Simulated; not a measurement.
Input and steps of a relaxation of cell and atoms on a 15-atom cell of Y₂Lu₄O₉ built on the B-type structure (relaxed group C2/m) (a PAW code, r2SCAN). It starts from the PBE minimum.

```yaml
crystal:
  lattice:
    - [7.0084683435, -1.7191945062, -0.0322469261]
    - [7.0084683435, 1.7191945062, -0.0322469261]
    - [-1.5654835785, 0.0, 8.3885804997]
  atoms:
    - { symbol: "Y", position: [0.6352359966, 0.6352359966, 0.4870340862] }
    - { symbol: "Y", position: [0.3647640034, 0.3647640034, 0.5129659138] }
    - { symbol: Lu, position: [0.0311480205, 0.0311480205, 0.8168129499] }
    - { symbol: Lu, position: [0.6918090935, 0.6918090935, 0.1355604404] }
    - { symbol: Lu, position: [0.3081909065, 0.3081909065, 0.8644395596] }
    - { symbol: Lu, position: [0.9688519795, 0.9688519795, 0.1831870501] }
    - { symbol: O, position: [0.1266964712, 0.1266964712, 0.2774333976] }
    - { symbol: O, position: [0.8255864715, 0.8255864715, 0.0323130587] }
    - { symbol: O, position: [0.7903471683, 0.7903471683, 0.3755314056] }
    - { symbol: O, position: [0.4693469178, 0.4693469178, 0.3393632571] }
    - { symbol: O, position: [0.5306530822, 0.5306530822, 0.6606367429] }
    - { symbol: O, position: [0.5, 0.5, 0.0] }
    - { symbol: O, position: [0.1744135285, 0.1744135285, 0.9676869413] }
    - { symbol: O, position: [0.2096528317, 0.2096528317, 0.6244685944] }
    - { symbol: O, position: [0.8733035288, 0.8733035288, 0.7225666024] }
kpoints:
  mp_grid: { grid: [8, 8, 4] }
hamiltonian:
  xc: r2scan
scf:
  occupations: { method: fermi_dirac, width: 0.02 }
relax:
  f_tol: 0.005
  cell: {}
```

The trajectory has 8 recorded frames, each with positions in Å and forces in eV/Å. The last, and any step after a large change of cell, is solved on a basis re-selected at its cell; pressure is positive in compression.

Step 1: energy 0.0 meV/atom from step 1, largest force component 0.117 eV/Å, pressure -3.72 GPa
```xyz
15
Lattice="7.0085 -1.7192 -0.0322 7.0085 1.7192 -0.0322 -1.5655 0.0000 8.3886" Properties=species:S:1:pos:R:3:forces:R:3 pbc="T T T"
Y     8.1416    0.0000    4.0446    0.0207    0.0000   -0.0241
Y     4.3098    0.0000    4.2795   -0.0207    0.0000    0.0241
Lu   -0.8421    0.0000    6.8499   -0.0015    0.0000    0.0023
Lu    9.4848    0.0000    1.0925    0.0360    0.0000   -0.0171
Lu    2.9666    0.0000    7.2315   -0.0360    0.0000    0.0171
Lu   13.2936    0.0000    1.4742    0.0015    0.0000   -0.0023
O     1.3416    0.0000    2.3191   -0.0549    0.0000   -0.0847
O    11.5216    0.0000    0.2178    0.0181    0.0000   -0.0178
O    10.4904    0.0000    3.0992   -0.0524    0.0000   -0.0525
O     6.0475    0.0000    2.8165    0.0358    0.0000   -0.1167
O     6.4039    0.0000    5.5076   -0.0358    0.0000    0.1167
O     7.0085    0.0000   -0.0322    0.0000    0.0000    0.0000
O     0.9298    0.0000    8.1063   -0.0181    0.0000    0.0178
O     1.9611    0.0000    5.2249    0.0524    0.0000    0.0525
O    11.1099    0.0000    6.0050    0.0549    0.0000    0.0847
```

Step 2: energy -2.7 meV/atom from step 1, largest force component 0.215 eV/Å, pressure +2.01 GPa
```xyz
15
Lattice="6.9127 -1.7008 -0.0163 6.9127 1.7008 -0.0163 -1.5254 0.0000 8.2993" Properties=species:S:1:pos:R:3:forces:R:3 pbc="T T T"
Y     8.0452    0.0000    4.0137   -0.1261    0.0000    0.0507
Y     4.2548    0.0000    4.2530    0.1261    0.0000   -0.0507
Lu   -0.8175    0.0000    6.7868    0.2152    0.0000   -0.1581
Lu    9.3441    0.0000    1.1015    0.1588    0.0000   -0.0555
Lu    2.9560    0.0000    7.1652   -0.1588    0.0000    0.0555
Lu   13.1175    0.0000    1.4799   -0.2152    0.0000    0.1581
O     1.3305    0.0000    2.2972    0.0278    0.0000   -0.0137
O    11.3637    0.0000    0.2420    0.0381    0.0000    0.0194
O    10.3531    0.0000    3.0789   -0.0335    0.0000    0.0166
O     5.9747    0.0000    2.7979    0.0287    0.0000   -0.0076
O     6.3253    0.0000    5.4688   -0.0287    0.0000    0.0076
O     6.9127    0.0000   -0.0163    0.0000    0.0000    0.0000
O     0.9363    0.0000    8.0247   -0.0381    0.0000   -0.0194
O     1.9469    0.0000    5.1878    0.0335    0.0000   -0.0166
O    10.9695    0.0000    5.9695   -0.0278    0.0000    0.0137
```

Step 3: energy -3.8 meV/atom from step 1, largest force component 0.046 eV/Å, pressure +0.03 GPa
```xyz
15
Lattice="6.9544 -1.7054 -0.0264 6.9544 1.7054 -0.0264 -1.5467 0.0000 8.3294" Properties=species:S:1:pos:R:3:forces:R:3 pbc="T T T"
Y     8.0809    0.0000    4.0165    0.0363    0.0000   -0.0377
Y     4.2813    0.0000    4.2601   -0.0363    0.0000    0.0377
Lu   -0.8232    0.0000    6.8035   -0.0220    0.0000    0.0457
Lu    9.4100    0.0000    1.0909   -0.0403    0.0000    0.0279
Lu    2.9521    0.0000    7.1857    0.0403    0.0000   -0.0279
Lu   13.1853    0.0000    1.4731    0.0220    0.0000   -0.0457
O     1.3304    0.0000    2.2954    0.0074    0.0000    0.0234
O    11.4320    0.0000    0.2261   -0.0084    0.0000    0.0231
O    10.4061    0.0000    3.0828    0.0164    0.0000   -0.0299
O     6.0042    0.0000    2.8013   -0.0012    0.0000   -0.0059
O     6.3579    0.0000    5.4753    0.0012    0.0000    0.0059
O     6.9544    0.0000   -0.0264    0.0000    0.0000    0.0000
O     0.9302    0.0000    8.0505    0.0084    0.0000   -0.0231
O     1.9561    0.0000    5.1938   -0.0164    0.0000    0.0299
O    11.0318    0.0000    5.9812   -0.0074    0.0000   -0.0234
```

Step 4: energy -3.9 meV/atom from step 1, largest force component 0.021 eV/Å, pressure -0.03 GPa
```xyz
15
Lattice="6.9483 -1.7069 -0.0236 6.9483 1.7069 -0.0236 -1.5420 0.0000 8.3291" Properties=species:S:1:pos:R:3:forces:R:3 pbc="T T T"
Y     8.0774    0.0000    4.0198   -0.0120    0.0000   -0.0093
Y     4.2772    0.0000    4.2620    0.0120    0.0000    0.0093
Lu   -0.8213    0.0000    6.8051    0.0210    0.0000   -0.0075
Lu    9.4001    0.0000    1.0952    0.0040    0.0000   -0.0040
Lu    2.9545    0.0000    7.1866   -0.0040    0.0000    0.0040
Lu   13.1760    0.0000    1.4767   -0.0210    0.0000    0.0075
O     1.3313    0.0000    2.2986    0.0106    0.0000    0.0102
O    11.4221    0.0000    0.2302   -0.0009    0.0000    0.0088
O    10.4014    0.0000    3.0843   -0.0077    0.0000   -0.0062
O     6.0006    0.0000    2.8017    0.0063    0.0000    0.0042
O     6.3541    0.0000    5.4801   -0.0063    0.0000   -0.0042
O     6.9483    0.0000   -0.0236    0.0000    0.0000    0.0000
O     0.9325    0.0000    8.0516    0.0009    0.0000   -0.0088
O     1.9533    0.0000    5.1975    0.0077    0.0000    0.0062
O    11.0233    0.0000    5.9832   -0.0106    0.0000   -0.0102
```

Step 5: energy -3.9 meV/atom from step 1, largest force component 0.021 eV/Å, pressure 0.00 GPa
```xyz
15
Lattice="6.9449 -1.7071 -0.0239 6.9449 1.7071 -0.0239 -1.5416 0.0000 8.3287" Properties=species:S:1:pos:R:3:forces:R:3 pbc="T T T"
Y     8.0724    0.0000    4.0191    0.0102    0.0000   -0.0057
Y     4.2759    0.0000    4.2618   -0.0102    0.0000    0.0057
Lu   -0.8199    0.0000    6.8034    0.0036    0.0000   -0.0064
Lu    9.3950    0.0000    1.0943   -0.0009    0.0000    0.0079
Lu    2.9532    0.0000    7.1865    0.0009    0.0000   -0.0079
Lu   13.1681    0.0000    1.4774   -0.0036    0.0000    0.0064
O     1.3317    0.0000    2.3003   -0.0035    0.0000   -0.0075
O    11.4163    0.0000    0.2297    0.0055    0.0000    0.0058
O    10.3983    0.0000    3.0820   -0.0033    0.0000   -0.0018
O     5.9997    0.0000    2.8034   -0.0008    0.0000   -0.0213
O     6.3485    0.0000    5.4774    0.0008    0.0000    0.0213
O     6.9449    0.0000   -0.0239    0.0000    0.0000    0.0000
O     0.9320    0.0000    8.0511   -0.0055    0.0000   -0.0058
O     1.9500    0.0000    5.1989    0.0033    0.0000    0.0018
O    11.0166    0.0000    5.9805    0.0035    0.0000    0.0075
```

Step 6: energy -3.9 meV/atom from step 1, largest force component 0.005 eV/Å, pressure 0.00 GPa
```xyz
15
Lattice="6.9454 -1.7070 -0.0239 6.9454 1.7070 -0.0239 -1.5417 0.0000 8.3294" Properties=species:S:1:pos:R:3:forces:R:3 pbc="T T T"
Y     8.0735    0.0000    4.0189    0.0022    0.0000   -0.0031
Y     4.2756    0.0000    4.2626   -0.0022    0.0000    0.0031
Lu   -0.8195    0.0000    6.8041    0.0008    0.0000    0.0052
Lu    9.3956    0.0000    1.0946   -0.0029    0.0000   -0.0037
Lu    2.9535    0.0000    7.1869    0.0029    0.0000    0.0037
Lu   13.1687    0.0000    1.4775   -0.0008    0.0000   -0.0052
O     1.3311    0.0000    2.2993    0.0036    0.0000    0.0038
O    11.4170    0.0000    0.2303   -0.0018    0.0000    0.0002
O    10.3973    0.0000    3.0830    0.0007    0.0000    0.0020
O     5.9989    0.0000    2.8023   -0.0008    0.0000    0.0040
O     6.3502    0.0000    5.4793    0.0008    0.0000   -0.0040
O     6.9454    0.0000   -0.0239    0.0000    0.0000    0.0000
O     0.9321    0.0000    8.0513    0.0018    0.0000   -0.0002
O     1.9518    0.0000    5.1985   -0.0007    0.0000   -0.0020
O    11.0180    0.0000    5.9823   -0.0036    0.0000   -0.0038
```

Step 7: energy -3.9 meV/atom from step 1, largest force component 0.002 eV/Å, pressure 0.00 GPa
```xyz
15
Lattice="6.9454 -1.7070 -0.0237 6.9454 1.7070 -0.0237 -1.5414 0.0000 8.3294" Properties=species:S:1:pos:R:3:forces:R:3 pbc="T T T"
Y     8.0739    0.0000    4.0189    0.0007    0.0000    0.0007
Y     4.2756    0.0000    4.2631   -0.0007    0.0000   -0.0007
Lu   -0.8192    0.0000    6.8042   -0.0005    0.0000   -0.0011
Lu    9.3954    0.0000    1.0947    0.0001    0.0000    0.0016
Lu    2.9540    0.0000    7.1874   -0.0001    0.0000   -0.0016
Lu   13.1686    0.0000    1.4779    0.0005    0.0000    0.0011
O     1.3314    0.0000    2.2995   -0.0004    0.0000   -0.0007
O    11.4170    0.0000    0.2309   -0.0002    0.0000    0.0000
O    10.3973    0.0000    3.0836    0.0001    0.0000   -0.0007
O     5.9989    0.0000    2.8027    0.0003    0.0000    0.0000
O     6.3505    0.0000    5.4794   -0.0003    0.0000    0.0000
O     6.9454    0.0000   -0.0237    0.0000    0.0000    0.0000
O     0.9325    0.0000    8.0512    0.0002    0.0000    0.0000
O     1.9521    0.0000    5.1985   -0.0001    0.0000    0.0007
O    11.0181    0.0000    5.9826    0.0004    0.0000    0.0007
```

Step 8: energy -3.7 meV/atom from step 1, largest force component 0.001 eV/Å, pressure +0.01 GPa
```xyz
15
Lattice="6.9454 -1.7070 -0.0237 6.9454 1.7070 -0.0237 -1.5414 0.0000 8.3294" Properties=species:S:1:pos:R:3:forces:R:3 pbc="T T T"
Y     8.0739    0.0000    4.0189    0.0007    0.0000    0.0008
Y     4.2756    0.0000    4.2631   -0.0007    0.0000   -0.0008
Lu   -0.8192    0.0000    6.8042   -0.0004    0.0000   -0.0012
Lu    9.3954    0.0000    1.0947    0.0002    0.0000    0.0015
Lu    2.9540    0.0000    7.1874   -0.0002    0.0000   -0.0015
Lu   13.1686    0.0000    1.4779    0.0004    0.0000    0.0012
O     1.3314    0.0000    2.2995   -0.0005    0.0000   -0.0007
O    11.4170    0.0000    0.2309   -0.0001    0.0000    0.0001
O    10.3973    0.0000    3.0836    0.0002    0.0000   -0.0007
O     5.9989    0.0000    2.8027    0.0003    0.0000   -0.0001
O     6.3505    0.0000    5.4794   -0.0003    0.0000    0.0001
O     6.9454    0.0000   -0.0237    0.0000    0.0000    0.0000
O     0.9325    0.0000    8.0512    0.0001    0.0000   -0.0001
O     1.9521    0.0000    5.1985   -0.0002    0.0000    0.0007
O    11.0181    0.0000    5.9826    0.0005    0.0000    0.0007
```

The walk took 7 steps and changed the volume by -2.3 %. The last SCF, on a fresh basis, lies 3.7 meV an atom below the first. At the end: space group C2/m (No. 12), monoclinic; a = 13.891 Å, b = 3.414 Å, c = 8.471 Å, β = 100.7° in the conventional setting, 13.16 Å³ an atom. Y is surrounded by 7 O at 2.22–2.50 Å; Lu is surrounded by 6 O at 2.15–2.40 Å; Lu is surrounded by 7 O at 2.20–2.69 Å; O is surrounded by 3 Lu at 2.19–2.36 Å and 2 Y at 2.45 Å; O is surrounded by 4 Lu at 2.15–2.21 Å; O is surrounded by 3 Y at 2.22–2.50 Å and 1 Lu at 2.23 Å; O is surrounded by 2 Lu at 2.16 Å and 2 Y at 2.26–2.41 Å; O is surrounded by 6 Lu at 2.40–2.69 Å.

Wall time 4.9 min on 1 × NVIDIA H100 80GB HBM3 with 2 threads of AMD EPYC 7R13 Processor (Zen 3), on a shared host, load about 0.9 per core; peak host memory 1.2 GiB.

Values at 0 K without nuclear motion; spin polarisation is off, and the phase may be a hypothetical one.
